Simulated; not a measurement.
## Ga$_{2}$Cu from its elements: all-electron against pseudopotential results

```xyz
3
Lattice="2.8696 0.0000 0.0000 0.0000 2.8696 0.0000 0.0000 0.0000 5.8050" Properties=species:S:1:pos:R:3 pbc="T T T"
Ga    1.4348    1.4348    1.6405
Ga    1.4348    1.4348    4.1645
Cu    0.0000    0.0000    0.0000
```

The cell comes from a relaxation on PAW files under the same functional, begun from a database entry that needn't be the ground state.

All numbers are PBE results (scalar-relativistic) from the program, with a Γ-centred 13×13×6 k mesh, Fermi–Dirac smearing of 0.05 eV, no spin polarisation. Methods: LAPW: all electrons, basis error target 0.5 meV/atom; PAW: frozen-core files, cutoff 420 eV.

The elements are taken as Cu fcc, Ga alpha-Ga, each relaxed on PAW files under the same functional and computed by the same method as the compound; zero-point and thermal terms are left out.

(1) Give the formation energy by each method, with the residual pressure at this cell and the LAPW gap.

(2) Give the LAPW value for one formula unit in kJ/mol.

## Answers

(1) 

| method | ΔE(formation) (eV/atom) | P at this cell (GPa) | gap (eV) |
| --- | --- | --- | --- |
| LAPW | -0.076 | 0.01 | 0.00 |
| PAW | -0.076 | -0.01 | – |

(2) -0.076 eV/atom × 3 atoms × 96.485 kJ/(mol·eV) = -22.0 kJ/mol, at zero temperature and without zero-point motion.

Time and hardware: of two timed runs behind this (inputs of 3 atoms), the shorter needed 6.2 s of wall time and the longer 60 s, on one thread of Intel Xeon Platinum 8488C (Sapphire Rapids). Launch command: `dft run input.yaml --threads 1 --pin off --max-ram 3072MiB --backend cpu --events-out ev --progress --plain --runs-dir out`. The hosts were shared, so the times are rough. The program was a development build.
